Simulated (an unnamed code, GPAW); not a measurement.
# hydroquinonedithiol between two Au chains: relaxation, then transmission at several levels

Aim: the conductance of hydroquinonedithiol between two Au chains after relaxation, and whether geometry, basis or functional moves it most.

Calculated with GPAW 26.7.0 and the unnamed code; unnamed-code plane waves; relaxation of the junction with the lead ends held; PAW set soft_1, in the first sound run; inputs show where later runs differ.

**1. Starting point**

The cell holds 26 atoms: 12 Au, 2 S, 4 H, 6 C and 2 O. Its edges and angles: a = 12.537 Å, b = 9.000 Å, c = 37.667 Å, α = 90.0°, β = 90.0°, γ = 90.0°. Regions: left lead, 6 atoms (6 Au); channel, 14 atoms (2 S, 4 H, 6 C and 2 O); right lead, 6 atoms (6 Au). Vacuum lies along a and b. The structure is stacked along c, and the current runs across the ab planes.

**2. Relaxation**

Transmission follows bond lengths closely, so the atoms between the held lead ends are relaxed first, from a slightly shaken start that lets symmetry break.

Input file input.yaml:

```yaml
crystal:
  lattice:
    - [12.5374058408, 0.0, 0.0]
    - [0.0, 9.0, 0.0]
    - [0.0, 0.0, 37.6669201095]
  atoms:
    - { symbol: Au, position: [0.5, 0.5, 0.0345130421] }
    - { symbol: Au, position: [0.5, 0.5, 0.1035391263] }
    - { symbol: Au, position: [0.5, 0.5, 0.1725652106] }
    - { symbol: Au, position: [0.5, 0.5, 0.2415912948] }
    - { symbol: Au, position: [0.4953936296, 0.4899373492, 0.3115368568] }
    - { symbol: Au, position: [0.5037394863, 0.5044317246, 0.3793013122] }
    - { symbol: S, position: [0.3835656319, 0.5801095098, 0.4256731379] }
    - { symbol: H, position: [0.6117382349, 0.5821725054, 0.4455259253] }
    - { symbol: C, position: [0.452575818, 0.5815829318, 0.4657446961] }
    - { symbol: C, position: [0.5602698908, 0.5795738265, 0.467429276] }
    - { symbol: H, position: [0.2543288738, 0.5841677835, 0.4720952064] }
    - { symbol: O, position: [0.2817684599, 0.5790324272, 0.4984798095] }
    - { symbol: C, position: [0.3921282895, 0.582279908, 0.4971971215] }
    - { symbol: C, position: [0.6051024548, 0.5881445212, 0.5018052373] }
    - { symbol: O, position: [0.7241237834, 0.5809062838, 0.5012207329] }
    - { symbol: H, position: [0.7407821549, 0.5795626251, 0.527109646] }
    - { symbol: C, position: [0.4434868261, 0.584004807, 0.5337727673] }
    - { symbol: C, position: [0.5515638419, 0.5814993108, 0.5326718077] }
    - { symbol: H, position: [0.388121111, 0.582907762, 0.5543310594] }
    - { symbol: S, position: [0.6155075676, 0.5800756937, 0.5744964719] }
    - { symbol: Au, position: [0.505599979, 0.4935329281, 0.6204809352] }
    - { symbol: Au, position: [0.5023935587, 0.5037918479, 0.6890522866] }
    - { symbol: Au, position: [0.5, 0.5, 0.7584087052] }
    - { symbol: Au, position: [0.5, 0.5, 0.8274347894] }
    - { symbol: Au, position: [0.5, 0.5, 0.8964608737] }
    - { symbol: Au, position: [0.5, 0.5, 0.9654869579] }
kpoints:
  mp_grid: { grid: [1, 1, 2] }
hamiltonian:
  xc: pbe
  pseudopotentials: { kind: paw, paw: { folder: soft_1 } }
scf:
  occupations: { method: fermi_dirac, width: 0.1 }
relax:
  f_tol: 0.03
  max_steps: 80
  constraints: [{ sites: [0, 1, 2, 3, 22, 23, 24, 25] }]
```

Run with:

```
$ dft run input.yaml --threads 4 --pin off --max-ram 8192MiB --backend cpu --events-out ev --progress --plain --runs-dir out
```

Numbers of over 12 decimals in the logs are rounded to 6 here.

What it wrote:

```text
Engine: dft, x86_64-unknown-linux-gnu
Pseudopotentials: kind: paw
Pseudopotential: Au, paw, valence charge 19, recommended cutoff 420 eV (normal), soft_1/Au.paw
Pseudopotential: S, paw, valence charge 6, recommended cutoff 420 eV (normal), soft_1/S.paw
Pseudopotential: H, paw, valence charge 1, recommended cutoff 420 eV (normal), soft_1/H.paw
Pseudopotential: C, paw, valence charge 4, recommended cutoff 420 eV (normal), soft_1/C.paw
Pseudopotential: O, paw, valence charge 6, recommended cutoff 420 eV (normal), soft_1/O.paw
Functional definition: PBE
  parameter kappa = 0.804
  parameter beta = 0.066725
  exchange = pbe_x(kappa = kappa, mu = beta*pi^2/3)
  correlation = pbe_c(beta = beta)
Crystal: 26 atoms, lattice volume = 4250.209 Å³
Basis set: ecut = 420 eV, 82987 PW (Γ), exchange–correlation on 180×128×512 points (8 copies of the dense FFT grid, shifted against one another)
Bands: 168, of which v1, the nominal top of the filled ones, is band 140 counted from 1 (139 counted from 0)
Symmetry: 1 space group operations
Space group: P1 (ITA 1), of the structure as read, at distance tolerance 1.6e-4 Å
k-points: 2
Non-local potential: Au, projectors of the file, l = 0: 3, l = 1: 2, l = 2: 2, l = 3: 1
Non-local potential: S, projectors of the file, l = 0: 2, l = 1: 2, l = 2: 1
Non-local potential: H, projectors of the file, l = 0: 2, l = 1: 1
Non-local potential: C, projectors of the file, l = 0: 2, l = 1: 2, l = 2: 1
Non-local potential: O, projectors of the file, l = 0: 2, l = 1: 2, l = 2: 1
PAW form: soft (Blöchl's): semilocal exchange-correlation on the pseudo side does not see the compensation charge
PAW one-centre angular grid: Au, 590 points (default); XC on 64 Gauss nodes
PAW one-centre angular grid: S, 110 points (default); XC on 64 Gauss nodes
PAW one-centre angular grid: H, 110 points (default); XC on 64 Gauss nodes
PAW one-centre angular grid: C, 110 points (default); XC on 64 Gauss nodes
PAW one-centre angular grid: O, 110 points (default); XC on 64 Gauss nodes
Initial density: superposition of atomic densities (neutral atoms: chi_scale 0, normalization atom)
Initial wavefunctions: pseudopotential atomic-orbital guess
Functional: x = pbe(κ = 0.804, μ = 0.219515), c = pbe(β = 0.066725)
SCF iter   1: F=—  HF=-162312.084628 eV  |F-HF|=—  |Δ(HF+E_count)|=         —  Δρ=2.65e-2  dr2=4.22e1  ethr=3.10e-3  ⟨swp⟩=7.5  Hψ=1639  notcnv=0  defer=17
preconditioner: auto → LDOS  [metal: Δε(μ)=0.101 eV  Ē_g=6.900 eV  σ=0.100 eV  W_gap=0.24  n_scr=398 (ndim 8)  ℏωp=7.6 eV  f_vac=0.809  D(μ)=22.36/eV (n_scr^D=70)  β→1.0]
SCF iter   2: F=—  HF=-162305.419735 eV  |F-HF|=—  |Δ(HF+E_count)|=    6.66e0  Δρ=1.94e-2  dr2=1.37e1  ethr=3.10e-3  ⟨swp⟩=4.5  Hψ=852  notcnv=0  defer=22
SCF iter   3: F=—  HF=-162302.947993 eV  |F-HF|=—  |Δ(HF+E_count)|=    2.47e0  Δρ=7.44e-3  dr2=5.43e0  ethr=3.10e-3  ⟨swp⟩=3.5  Hψ=792  notcnv=0  defer=27
SCF iter   4: F=—  HF=-162302.451464 eV  |F-HF|=—  |Δ(HF+E_count)|=   4.97e-1  Δρ=2.95e-3  dr2=4.12e-1  ethr=1.94e-3  ⟨swp⟩=3.0  Hψ=588  notcnv=0  defer=34
SCF iter   5: F=—  HF=-162302.400768 eV  |F-HF|=—  |Δ(HF+E_count)|=   5.07e-2  Δρ=8.60e-4  dr2=6.44e-2  ethr=1.47e-4  ⟨swp⟩=2.0  Hψ=500  notcnv=0  defer=38
SCF iter   6: F=—  HF=-162302.402431 eV  |F-HF|=—  |Δ(HF+E_count)|=   1.66e-3  Δρ=5.44e-4  dr2=2.59e-2  ethr=2.30e-5  ⟨swp⟩=2.0  Hψ=546  notcnv=0  defer=38
SCF iter   7: F=—  HF=-162302.402424 eV  |F-HF|=—  |Δ(HF+E_count)|=   6.37e-6  Δρ=2.83e-4  dr2=5.84e-3  ethr=9.24e-6  ⟨swp⟩=2.0  Hψ=480  notcnv=0  defer=38
SCF iter   8: F=—  HF=-162302.403707 eV  |F-HF|=—  |Δ(HF+E_count)|=   1.28e-3  Δρ=8.40e-5  dr2=6.11e-4  ethr=2.09e-6  ⟨swp⟩=2.0  Hψ=480  notcnv=0  defer=38
SCF iter   9: F=—  HF=-162302.404220 eV  |F-HF|=—  |Δ(HF+E_count)|=   5.14e-4  Δρ=3.87e-5  dr2=3.84e-4  ethr=2.18e-7  ⟨swp⟩=2.0  Hψ=468  notcnv=0  defer=38
SCF iter  10: F=—  HF=-162302.404312 eV  |F-HF|=—  |Δ(HF+E_count)|=   9.17e-5  Δρ=1.53e-5  dr2=2.73e-5  ethr=1.37e-7  ⟨swp⟩=1.0  Hψ=298  notcnv=0  defer=38
SCF iter  11: F=-162302.404343 eV  HF=-162302.404340 eV  |F-HF|=3.61e-6  |Δ(HF+E_count)|=   2.79e-5  Δρ=6.44e-6  dr2=4.08e-6  ethr=8.04e-9  ⟨swp⟩=4.0  Hψ=1046  notcnv=0
SCF 1 converged in 11 iterations: F = -162302.404343 eV  dr2 = 4.08e-6
  greatest PAW one-centre occupation: 1.000 electrons in one spin orbital (limit 2), on the Au atom at site 20 (counted from 0), in its partial waves of l = 0
relax step   1: F+E_penalty+E_count = -162302.40434348 eV  Δ(F+E_penalty+E_count) = +0.000e0 eV  max|allowed force component| = 6.457e0 eV/Å  Δτ_max = 0.0000 Å  (11 SCF iters, dr2 threshold 2.25e-5 eV, accepted)
Initial density: handed on by an earlier stage of this run
Initial wavefunctions: those handed on with the density
iter 1 solved again at ethr=4.99e-4 eV; its pass at ethr=3.10e-3 eV (dr2=1.40e0 eV) is discarded
SCF iter   1: F=—  HF=-162303.742836 eV  |F-HF|=—  |Δ(HF+E_count)|=         —  Δρ=4.14e-3  dr2=1.19e0  ethr=4.99e-4  ⟨swp⟩=1.0  Hψ=1120  notcnv=0  defer=38
preconditioner: auto → LDOS  [insulator: Δε(μ)=0.247 eV  Ē_g=7.228 eV  σ=0.100 eV  W_gap=0.52  n_scr=398 (ndim 8)  ℏωp=7.6 eV  f_vac=0.818  D(μ)=12.95/eV (n_scr^D=28)  ε∞_Penn≈2.1  β→1.0]
SCF iter   2: F=—  HF=-162303.676991 eV  |F-HF|=—  |Δ(HF+E_count)|=   6.58e-2  Δρ=2.01e-3  dr2=3.01e-1  ethr=4.25e-4  ⟨swp⟩=3.0  Hψ=572  notcnv=0  defer=38
SCF iter   3: F=—  HF=-162303.618726 eV  |F-HF|=—  |Δ(HF+E_count)|=   5.83e-2  Δρ=8.07e-4  dr2=6.58e-2  ethr=1.07e-4  ⟨swp⟩=2.0  Hψ=660  notcnv=0  defer=38
SCF iter   4: F=—  HF=-162303.607675 eV  |F-HF|=—  |Δ(HF+E_count)|=   1.11e-2  Δρ=2.25e-4  dr2=3.74e-3  ethr=2.35e-5  ⟨swp⟩=2.0  Hψ=458  notcnv=0  defer=38
SCF iter   5: F=—  HF=-162303.607449 eV  |F-HF|=—  |Δ(HF+E_count)|=   2.25e-4  Δρ=1.13e-4  dr2=1.01e-3  ethr=1.33e-6  ⟨swp⟩=2.0  Hψ=480  notcnv=0  defer=38
SCF iter   6: F=—  HF=-162303.607618 eV  |F-HF|=—  |Δ(HF+E_count)|=   1.68e-4  Δρ=6.30e-5  dr2=3.33e-4  ethr=3.61e-7  ⟨swp⟩=2.0  Hψ=461  notcnv=0  defer=38
SCF iter   7: F=—  HF=-162303.607718 eV  |F-HF|=—  |Δ(HF+E_count)|=   1.00e-4  Δρ=2.33e-5  dr2=5.48e-5  ethr=1.19e-7  ⟨swp⟩=2.0  Hψ=474  notcnv=0  defer=38
SCF iter   8: F=-162303.607748 eV  HF=-162303.607734 eV  |F-HF|=1.36e-5  |Δ(HF+E_count)|=   1.59e-5  Δρ=1.17e-5  dr2=1.00e-5  ethr=1.96e-8  ⟨swp⟩=4.0  Hψ=1046  notcnv=0
SCF 2 converged in 8 iterations: F = -162303.607748 eV  dr2 = 1.00e-5
  greatest PAW one-centre occupation: 1.000 electrons in one spin orbital (limit 2), on the Au atom at site 5 (counted from 0), in its partial waves of l = 0
[...]
relax step  10: F+E_penalty+E_count = -162304.70571429 eV  Δ(F+E_penalty+E_count) = -8.931e-3 eV  max|allowed force component| = 1.514e-1 eV/Å  Δτ_max = 0.1166 Å  (6 SCF iters, dr2 threshold 1.37e-5 eV, accepted)
relax step  11: F+E_penalty+E_count = -162304.72103160 eV  Δ(F+E_penalty+E_count) = -1.532e-2 eV  max|allowed force component| = 8.838e-2 eV/Å  Δτ_max = 0.1737 Å  (7 SCF iters, dr2 threshold 1.47e-5 eV, accepted)
relax step  12: F+E_penalty+E_count = -162304.73298477 eV  Δ(F+E_penalty+E_count) = -1.195e-2 eV  max|allowed force component| = 1.300e-1 eV/Å  Δτ_max = 0.1954 Å  (8 SCF iters, dr2 threshold 2.66e-6 eV, accepted)
relax step  13: F+E_penalty+E_count = -162304.74032282 eV  Δ(F+E_penalty+E_count) = -7.338e-3 eV  max|allowed force component| = 1.358e-1 eV/Å  Δτ_max = 0.1720 Å  (8 SCF iters, dr2 threshold 5.75e-6 eV, accepted)
relax step  14: F+E_penalty+E_count = -162304.74578180 eV  Δ(F+E_penalty+E_count) = -5.459e-3 eV  max|allowed force component| = 7.041e-2 eV/Å  Δτ_max = 0.1103 Å  (6 SCF iters, dr2 threshold 1.84e-5 eV, accepted)
relax step  15: F+E_penalty+E_count = -162304.74943380 eV  Δ(F+E_penalty+E_count) = -3.652e-3 eV  max|allowed force component| = 5.165e-2 eV/Å  Δτ_max = 0.0932 Å  (8 SCF iters, dr2 threshold 1.33e-6 eV, accepted)
relax step  16: F+E_penalty+E_count = -162304.75206797 eV  Δ(F+E_penalty+E_count) = -2.634e-3 eV  max|allowed force component| = 4.721e-2 eV/Å  Δτ_max = 0.1186 Å  (10 SCF iters, accepted)
relax step  17: F+E_penalty+E_count = -162304.75265680 eV  Δ(F+E_penalty+E_count) = -5.888e-4 eV  max|allowed force component| = 5.050e-2 eV/Å  Δτ_max = 0.1069 Å  (8 SCF iters, dr2 threshold 1.20e-6 eV, accepted)
relax step  18: F+E_penalty+E_count = -162304.75137899 eV  Δ(F+E_penalty+E_count) = +1.278e-3 eV  max|allowed force component| = 8.092e-2 eV/Å  Δτ_max = 0.0821 Å  (7 SCF iters, dr2 threshold 2.13e-6 eV, rejected (line search))
SCF iter   1: F=—  HF=-162304.785432 eV  |F-HF|=—  |Δ(HF+E_count)|=         —  Δρ=2.16e-3  dr2=1.25e-1  ethr=4.56e-4  ⟨swp⟩=4.0  Hψ=688  notcnv=0  defer=37
preconditioner: auto → LDOS  [metal: Δε(μ)=0.242 eV  Ē_g=7.270 eV  σ=0.100 eV  W_gap=0.49  n_scr=398 (ndim 8)  ℏωp=7.6 eV  f_vac=0.818  D(μ)=12.67/eV (n_scr^D=28)  β→1.0]
SCF iter   2: F=—  HF=-162304.773938 eV  |F-HF|=—  |Δ(HF+E_count)|=   1.15e-2  Δρ=9.71e-4  dr2=6.90e-2  ethr=4.47e-5  ⟨swp⟩=3.0  Hψ=833  notcnv=0  defer=37
SCF iter   3: F=—  HF=-162304.752997 eV  |F-HF|=—  |Δ(HF+E_count)|=   2.09e-2  Δρ=2.13e-4  dr2=3.59e-3  ethr=2.47e-5  ⟨swp⟩=3.0  Hψ=539  notcnv=0  defer=37
SCF iter   4: F=—  HF=-162304.752276 eV  |F-HF|=—  |Δ(HF+E_count)|=   7.21e-4  Δρ=7.60e-5  dr2=3.98e-4  ethr=1.28e-6  ⟨swp⟩=2.0  Hψ=552  notcnv=0  defer=37
SCF iter   5: F=—  HF=-162304.752270 eV  |F-HF|=—  |Δ(HF+E_count)|=   5.86e-6  Δρ=1.96e-5  dr2=1.80e-5  ethr=1.42e-7  ⟨swp⟩=2.0  Hψ=456  notcnv=0  defer=37
SCF iter   6: F=—  HF=-162304.753571 eV  |F-HF|=—  |Δ(HF+E_count)|=   1.30e-3  Δρ=7.28e-6  dr2=2.61e-6  ethr=6.44e-9  ⟨swp⟩=2.0  Hψ=589  notcnv=0  defer=37
SCF iter   7: F=—  HF=-162304.753578 eV  |F-HF|=—  |Δ(HF+E_count)|=   6.92e-6  Δρ=3.17e-6  dr2=6.84e-7  ethr=9.32e-10  ⟨swp⟩=2.0  Hψ=476  notcnv=0  defer=37
SCF iter   8: F=—  HF=-162304.753580 eV  |F-HF|=—  |Δ(HF+E_count)|=   1.68e-6  Δρ=1.51e-6  dr2=1.61e-7  ethr=2.44e-10  ⟨swp⟩=2.0  Hψ=481  notcnv=0  defer=37
SCF iter   9: F=-162304.753580 eV  HF=-162304.753580 eV  |F-HF|=4.83e-8  |Δ(HF+E_count)|=   2.23e-7  Δρ=6.84e-7  dr2=4.48e-8  ethr=3.57e-11  ⟨swp⟩=5.0  Hψ=1082  notcnv=0
SCF 19 converged in 9 iterations: F = -162304.753580 eV  dr2 = 4.48e-8
relax step  19: F+E_penalty+E_count = -162304.75358013 eV  Δ(F+E_penalty+E_count) = -9.233e-4 eV  max|allowed force component| = 1.782e-2 eV/Å  Δτ_max = 0.0393 Å  (9 SCF iters, accepted)
SCF converged after 9 iterations
Free energy (F): -162304.753580 eV
Harris-Foulkes:  -162304.753580 eV  (|F-HF|=4.83e-8)
Internal energy: -162304.306876 eV  (E = F + TS)
E sigma→0 (E₀):  -162304.530228 eV
Entropy (-TS):   -0.446704 eV (-17.181 meV/atom)
Fermi energy:    -4.413196 eV
--- Per-component energies (eV) ---
  E_band       = -8320.873295
  E_kinetic    = 8070.666317
  E_local      = -94468.659069  (includes V_loc(G=0)·N_el)
  E_nonlocal   = 1499.246810
  E_hartree    = 42676.848716
  E_xc         = -3192.717117
  E_vxc        = -3835.094741  (∫ρ·V_xc dr)
  E_paw        = -118939.310210  (= ΣΔE_a)
  E_vpaw       = -4940.748267  (= ΣTr[D̂ρ^β])
  E_aug_tail   = 0.017269  (compensation charges beyond the density's cutoff)
  E_ewald      = 2049.600408
  E_smearing   = -0.446704  (= −TS)
  E_closure    = 0.000000  (closes the sum)
  Σ components = -162304.753580   (vs F -162304.753580, Δ=0.00e0)
--- Forces (eV/Å), atoms counted from 1 ---
  atom   1  Au    -0.00387463     0.00830815     0.09955044
  atom   2  Au     0.00008737     0.00950745    -0.14926566
  atom   3  Au     0.04649819    -0.07629710     0.21769268
  atom   4  Au    -0.05337793     0.07343104     0.22446173
  atom   5  Au    -0.00094124    -0.00598596    -0.00218213
  atom   6  Au     0.01210916     0.00943563     0.01781642
  atom   7  S     -0.01351100    -0.00304789    -0.00620238
  atom   8  H     -0.00106886     0.00058003     0.00127491
  atom   9  C     -0.00545759    -0.00724868    -0.00324885
  atom  10  C      0.00795740    -0.00033225     0.00393949
  atom  11  H     -0.00214990     0.00000582     0.00320784
  atom  12  O      0.00007211    -0.00124842    -0.00296632
  atom  13  C      0.00537007     0.00762500    -0.00145549
  atom  14  C     -0.01322895     0.00026167    -0.00019760
  atom  15  O      0.00623551    -0.00338538     0.00616498
  atom  16  H      0.00561491     0.00122804    -0.00812239
  atom  17  C      0.00111830    -0.00126080     0.00114586
  atom  18  C      0.00597491     0.00282136    -0.00921033
  atom  19  H     -0.00061981     0.00004601     0.00019517
  atom  20  S     -0.01068996     0.00194752     0.00403533
  atom  21  Au     0.01296560    -0.00532306     0.00278844
  atom  22  Au    -0.00683185     0.00867670    -0.00563090
  atom  23  Au     0.05333758    -0.07519890    -0.22544621
  atom  24  Au    -0.05093448     0.07112417    -0.21804788
  atom  25  Au     0.00105679    -0.00779299     0.14944219
  atom  26  Au     0.00426916    -0.00782282    -0.09972538
  max |Σ_I F_I| component: 5.43e-5 eV/Å
--- Relaxed structure (19 steps of the walk, 18 accepted, 0 SCFs on fresh bases) ---
  F+E_penalty+E_count = -162304.75358013 eV   max|allowed force component| = 1.782e-2 eV/Å
  atoms:
    - { symbol: Au, position: [0.5, 0.5, 0.034513] }
    - { symbol: Au, position: [0.5, 0.5, 0.103539] }
    - { symbol: Au, position: [0.5, 0.5, 0.172565] }
    - { symbol: Au, position: [0.5, 0.5, 0.241591] }
    - { symbol: Au, position: [0.538413, 0.406361, 0.306860] }
    - { symbol: Au, position: [0.481982, 0.492993, 0.369594] }
    - { symbol: S, position: [0.400615, 0.532972, 0.423335] }
    - { symbol: H, position: [0.628464, 0.502518, 0.449233] }
    - { symbol: C, position: [0.461548, 0.510591, 0.463966] }
    - { symbol: C, position: [0.571244, 0.500327, 0.470984] }
    - { symbol: H, position: [0.270012, 0.517779, 0.463399] }
    - { symbol: O, position: [0.282603, 0.513968, 0.489283] }
    - { symbol: C, position: [0.388460, 0.507625, 0.494312] }
    - { symbol: C, position: [0.608850, 0.490398, 0.505567] }
    - { symbol: O, position: [0.714697, 0.484212, 0.510607] }
    - { symbol: H, position: [0.727240, 0.480350, 0.536495] }
    - { symbol: C, position: [0.426064, 0.497659, 0.528892] }
    - { symbol: C, position: [0.535775, 0.487515, 0.535916] }
    - { symbol: H, position: [0.368852, 0.495445, 0.550643] }
    - { symbol: S, position: [0.596739, 0.465525, 0.576552] }
    - { symbol: Au, position: [0.514317, 0.504428, 0.630144] }
    - { symbol: Au, position: [0.458439, 0.590104, 0.693053] }
    - { symbol: Au, position: [0.5, 0.5, 0.758409] }
    - { symbol: Au, position: [0.5, 0.5, 0.827435] }
    - { symbol: Au, position: [0.5, 0.5, 0.896461] }
    - { symbol: Au, position: [0.5, 0.5, 0.965487] }
```

It took 3.4 min on 4 threads of Intel Xeon 6975P-C (Granite Rapids), shared host; peak memory 6.5 GiB.

Step by step:

```csv
step,energy less that of the first step (eV),largest force component (eV/Å)
1,0.0000,6.4573
2,-1.2034,3.3313
3,-1.7240,0.7890
4,-1.9150,0.3386
5,-2.0677,0.1753
6,-2.1732,0.1761
7,-2.2473,0.1888
8,-2.2756,0.1827
9,-2.2924,0.1463
10,-2.3014,0.1514
11,-2.3167,0.0884
12,-2.3286,0.1300
13,-2.3360,0.1358
14,-2.3414,0.0704
15,-2.3451,0.0516
16,-2.3477,0.0472
17,-2.3483,0.0505
18,-2.3470,0.0809
19,-2.3492,0.0178
```

Relaxation step 18 was tried and not accepted.

The atoms that moved most (Å):

```csv
atom,dx,dy,dz,length
S20,-0.235,-1.031,0.077,1.060
H16,-0.170,-0.893,0.354,0.975
Au22,-0.551,0.777,0.151,0.964
O15,-0.118,-0.870,0.354,0.947
Au5,0.539,-0.752,-0.176,0.942
C14,0.047,-0.880,0.142,0.892
C18,-0.198,-0.846,0.122,0.877
H19,-0.242,-0.787,-0.139,0.835
```

The relaxed structure:

```cif
data_structure
_symmetry_space_group_name_H-M 'P 1'
_symmetry_Int_Tables_number 1
_cell_length_a 12.5374
_cell_length_b 9.0000
_cell_length_c 37.6669
_cell_angle_alpha 90.000
_cell_angle_beta 90.000
_cell_angle_gamma 90.000
_cell_volume 4250.21
loop_
_atom_site_label
_atom_site_type_symbol
_atom_site_fract_x
_atom_site_fract_y
_atom_site_fract_z
_atom_site_occupancy
Au1 Au 0.50000 0.50000 0.03451 1
Au2 Au 0.50000 0.50000 0.10354 1
Au3 Au 0.50000 0.50000 0.17257 1
Au4 Au 0.50000 0.50000 0.24159 1
Au5 Au 0.53841 0.40636 0.30686 1
Au6 Au 0.48198 0.49299 0.36959 1
S7 S 0.40062 0.53297 0.42333 1
H8 H 0.62846 0.50252 0.44923 1
C9 C 0.46155 0.51059 0.46397 1
C10 C 0.57124 0.50033 0.47098 1
H11 H 0.27001 0.51778 0.46340 1
O12 O 0.28260 0.51397 0.48928 1
C13 C 0.38846 0.50763 0.49431 1
C14 C 0.60885 0.49040 0.50557 1
O15 O 0.71470 0.48421 0.51061 1
H16 H 0.72724 0.48035 0.53650 1
C17 C 0.42606 0.49766 0.52889 1
C18 C 0.53578 0.48751 0.53592 1
H19 H 0.36885 0.49545 0.55064 1
S20 S 0.59674 0.46553 0.57655 1
Au21 Au 0.51432 0.50443 0.63014 1
Au22 Au 0.45844 0.59010 0.69305 1
Au23 Au 0.50000 0.50000 0.75841 1
Au24 Au 0.50000 0.50000 0.82743 1
Au25 Au 0.50000 0.50000 0.89646 1
Au26 Au 0.50000 0.50000 0.96549 1
```

This step gave:

- free energy: -162304.7536 eV
- smearing term TS: 0.4467 eV
- symmetry operations: 1

The relaxation lowered the energy of the cell by 2.35 eV.

[end of part 1 of 4]

[Logs are printed without paths, hosts, clocks, repeated set-up lines and the standing remarks that a program may print on its own settings, such as how far it seeks lower states.]

[Hosts, paths, dates, database ids (printed as entryN), source tags and the programs' standing remarks are cut or masked in the printed files.]
